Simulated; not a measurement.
# Ti3RuO8 (Cmmm) at 2 levels of theory

One geometry, relaxed with PBE; plane waves with PAW potentials, scalar-relativistic. Collinear spin, ending at -2.0 μB a primitive cell. Gaps are the least over mesh and band path; pressure is positive in compression.

```
Ti Ru O
1.0
     3.31146   -3.27280    0.00000
     3.31146    3.27280    0.00000
     0.00000    0.00000    5.93950
Ti Ru O
3 1 8
Direct
  0.50000 0.50000 0.74779
  0.50000 0.50000 0.25221
  0.00000 0.00000 0.50000
  0.00000 0.00000 0.00000
  0.30352 0.69648 0.00000
  0.30531 0.69469 0.50000
  0.80158 0.80158 0.74601
  0.80158 0.80158 0.25399
  0.19842 0.19842 0.74601
  0.19842 0.19842 0.25399
  0.69648 0.30352 0.00000
  0.69469 0.30531 0.50000
```

| level | cutoff (eV) | k mesh | gap (eV) | pressure (GPa) | largest moment (μB) |
| --- | --- | --- | --- | --- | --- |
| PBE | 420 | 8×8×6 | 0 | 0.0 | 1.05 |

What comes out on the same cell with PBEsol?

| level | cutoff (eV) | k mesh | gap (eV) | pressure (GPa) | largest moment (μB) |
| --- | --- | --- | --- | --- | --- |
| PBEsol | 420 | 8×8×6 | 0 | -7.3 | 1.03 |

It was reached by relaxing an invented guess, and it needn't be the stable form of this composition.

Time and hardware: 3 of the runs behind this (inputs of 12 atoms) needed 77 s to 4 min of wall time each, on 4 threads of Arm Neoverse V2. For example: PBEsol single point, 1.7 min; PBE cell relaxation, 4 min. The times give a sense of scale, and aren't a controlled comparison. The hosts were shared, so the times are rough. The program was a development build.
